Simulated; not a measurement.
**BaMn2Sb2 (I4/mmm): equation of state**

The task here is to estimate one member of a computed series from the others.

Method: DFT PBE, scalar-relativistic, plane waves, PAW.

These runs use a low cutoff (300 eV) and a coarse mesh on purpose, to show what cheap settings give: their numbers aren't properties of the material.

### The starting structure

Symmetry: I4/mmm, No. 139, tetragonal system. The conventional cell has a = 4.397 Å, b = 4.397 Å, c = 14.079 Å, α = 90.00°, β = 90.00°, γ = 90.00°. Ba (site symmetry 4/mmm) has 8 Sb at 3.66 Å and 8 Mn at 4.15 Å as nearest neighbours. Around Mn (site symmetry -4m2) lie 4 Sb at 2.71 Å and 4 Mn at 3.11 Å. Sb (site symmetry 4mm) has 4 Mn at 2.71 Å as nearest neighbours.

Structure file:

```
Ba Mn Sb
1.0
    -2.19830    2.19830    7.03951
     2.19830   -2.19830    7.03951
     2.19830    2.19830   -7.03951
Ba Mn Sb
1 2 2
Direct
  0.00000 0.00000 0.00000
  0.75000 0.25000 0.50000
  0.25000 0.75000 0.50000
  0.36311 0.36311 0.00000
  0.63689 0.63689 0.00000
```

An earlier run at PBE left this cell at 27.215 Å³/atom and -0.01 GPa (6×6×6 mesh). The large moments point both ways and cancel.

Volume factors to run: 0.980, 1.020, 0.960, 1.040.

The first run:

input.yaml

```yaml
crystal:
  lattice:
    - [-2.183546641, 2.183546641, 6.9922670751]
    - [2.183546641, -2.183546641, 6.9922670751]
    - [2.183546641, 2.183546641, -6.9922670751]
  atoms:
    - { symbol: Ba, position: [0.0, 0.0, 0.0] }
    - { symbol: Mn, position: [0.75, 0.25, 0.5], spin: 4.09 }
    - { symbol: Mn, position: [0.25, 0.75, 0.5], spin: -4.09 }
    - { symbol: Sb, position: [0.363107313, 0.363107313, 0.0] }
    - { symbol: Sb, position: [0.636892687, 0.636892687, 0.0] }
basis:
  ecutwfc: 300
  ecutrho_ratio: 4
kpoints:
  mp_grid: { grid: [6, 6, 6] }
hamiltonian:
  xc: pbe
scf:
  occupations: { method: gaussian, width: 0.05 }
output:
  forces: true
  stress: true
  eigenvalues: true
  populations: true
magnetization:
  spin_polarized: true
relax:
  f_tol: 0.01
  max_steps: 40
  cell: { stress_tol: 0.1, fix: [volume] }
```

On the command line:

```bash
dft run input.yaml --threads 1 --pin off --max-ram 2560MiB --backend cpu --events-out ev --progress --plain --runs-dir out
```

Among the steps run: Volume × 0.980; Scaling the volume by 1.020; Scaling the volume by 0.960; Scaling the volume by 1.040.

One of the session's tables, all rows but one given; the rest of the session is left out.

It belongs to the step «The fit». 

```
volume (Å³/atom)  energy (meV/atom)  pressure (GPa)  gap (eV)  moment of atom 2 (μB)
          26.126               6.02            1.78      0.09                   3.64
          26.671               1.49            0.85      0.14                   3.68
          27.215               0.00           -0.01      0.17                   3.72
          27.759                  ?               ?         ?                      ?
          28.304               5.18           -1.42      0.25                   3.79
```

Q: Estimate the row for volume (Å³/atom) = 27.759 from the others.

Worked estimate for «energy (meV/atom)». A straight line through the neighbours (27.215, 0.00) and (28.304, 5.18) gives 0.00 + (5.18 − 0.00) × (27.759 − 27.215) / (28.304 − 27.215) = 2.59; a parabola fitted to 3 rows on both sides gives 1.23.

The run gave: energy (meV/atom): 1.52; pressure (GPa): -0.75; gap (eV): 0.21; moment of atom 2 (μB): 3.75. In «energy (meV/atom)» the line misses by +1.07 and the parabola by -0.29.

Limits of these values: Warnings in the runs' records: cutoff below recommended, stability check not made.

Time and hardware: 5 of the runs behind this (inputs of 5 atoms) needed 63 s to 2.1 min of wall time each (median 73 s), on one thread of Intel Xeon 6975P-C (Granite Rapids). The hosts were shared, so the times are rough. The program was a development build.
